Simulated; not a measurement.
Theory: DFT PBE, scalar-relativistic, plane waves, PAW. Settings: cutoff 420 eV, Γ-centred meshes spaced at most about 0.3 Å⁻¹ (2π included), Gaussian smearing. No spin polarisation.

Temperature and zero-point effects are left out.

Compare these two cells of Mg3ZnS4, each relaxed at this level.

A. Space group P4/mmm (No. 123), tetragonal, a = 3.677 Å, c = 10.397 Å. Mg on a site of symmetry 4mm has 6 S at 2.57–2.63 Å; Mg on a site of symmetry 4/mmm has 6 S at 2.60–2.64 Å; around Zn lie 6 S at 2.56–2.60 Å; around S on a site of symmetry 4/mmm lie 2 Mg at 2.57 Å and 4 Zn at 2.60 Å; S on a site of symmetry 4mm has 1 Zn at 2.56 Å and 5 Mg at 2.60–2.64 Å; 1 more site not described.

B. Space group P-4m2 (No. 115), tetragonal, a = 3.981 Å, c = 11.290 Å. Mg on a site of symmetry -4m2 has 4 S at 2.46 Å; Mg on a site of symmetry 2mm is surrounded by 4 S at 2.46 Å; Zn is surrounded by 4 S at 2.38 Å; S on its first site has 2 Zn at 2.38 Å and 2 Mg at 2.46 Å; S on its second site is surrounded by 4 Mg at 2.46 Å.

Question: Which form is favoured at zero pressure, and by what margin per atom?

Answer: B is lower, by 68 meV/atom. A has Mg and Zn ordered on rock salt sites, space group P4/mmm (No. 123), 17.6 Å³/atom and a gap of 1.03 eV on its mesh; B has Mg and Zn ordered on zinc blende sites, space group P-4m2 (No. 115), 22.4 Å³/atom and a gap of 2.88 eV. Counting S atoms around Mg and Zn (those within 1.25 times the shortest such distance or 1.15 times the sum of covalent radii, 1.27 where that leaves under three), A has Mg 6, Zn 6 and B has Mg 4, Zn 4. The lower one is the more open, so pressure narrows the difference. Both come from invented guesses. Shaken at random and relaxed again, A came back. Shaken at random and relaxed again, B came back. Checks on A: imaginary modes on a 2×2×1 q mesh (to 71i cm⁻¹). Checks on B: phonons real on a 2×2×1 q mesh, imaginary between its points (to 16i cm⁻¹, which can come from the interpolation).

Kohn–Sham gaps at this level usually fall short of measured ones.
